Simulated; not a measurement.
Runs of the program on BaCu. The structure is cubic, space group Fm-3m (No. 225). The conventional cell has a = 5.975 Å, b = 5.975 Å, c = 5.975 Å, α = 90.00°, β = 90.00°, γ = 90.00°. Ba (site symmetry m-3m) is surrounded by 6 Cu at 2.99 Å. Cu (site symmetry m-3m) is surrounded by 6 Ba at 2.99 Å. The cell was built by a generator and needn't be a form met in nature.

```csv
task,level,cell,cutoff (eV),points for each segment of the path,gap on the mesh (eV),pressure (GPa),relaxed volume (Å³/atom)
band structure,r2SCAN,as given,500,14,none,10.6,-
relaxation of cell and atoms,r2SCAN+D4,relaxed,500,-,none,0.0,(a)
relaxation of cell and atoms,r2SCAN,relaxed,500,-,none,0.0,35.65
band structure,BLYP,as given,420,14,none,14.0,-
```

Alike in all rows: potentials or basis built-in PAW; no spin polarisation; k mesh 8 × 8 × 8; smearing fermi-dirac 0.05 eV.

Problem. Estimate the missing entries.

Solution. (a) 35.16.

Caveats: the PAW data sets come from PBE, with cores solved anew for the run's functional, which leaves a small shift of forces and pressure; spin-orbit coupling is left out, which moves the levels of the heavy elements (some runs); the volume moved by over 15 % (some runs); the plane-wave basis is chosen anew once the cell has moved, so the energies of steps on either side of that aren't comparable (some runs); pairwise dispersion overbinds metals, which lowers pressure and volume (some runs).

A k mesh can miss the band edges, and the runs leave out spin-orbit coupling on Ba.

A gap of «none» marks a metal or a gap under the smearing width.

Wall-clock times with 2 atoms in the input: BLYP band structure, 3.8 s; r2SCAN band structure, 6.5 s; r2SCAN cell relaxation, 22 s; r2SCAN+D4 cell relaxation, 22 s. They ran on 2 threads of Arm Neoverse V1 or Arm Neoverse V2. Launch command: `dft run input.yaml --threads 2 --pin off --max-ram 5632MiB --backend cpu --events-out ev --progress --plain --runs-dir out`. The times give a sense of scale, and aren't a controlled comparison. The hosts were shared with other jobs. The program was a development build.
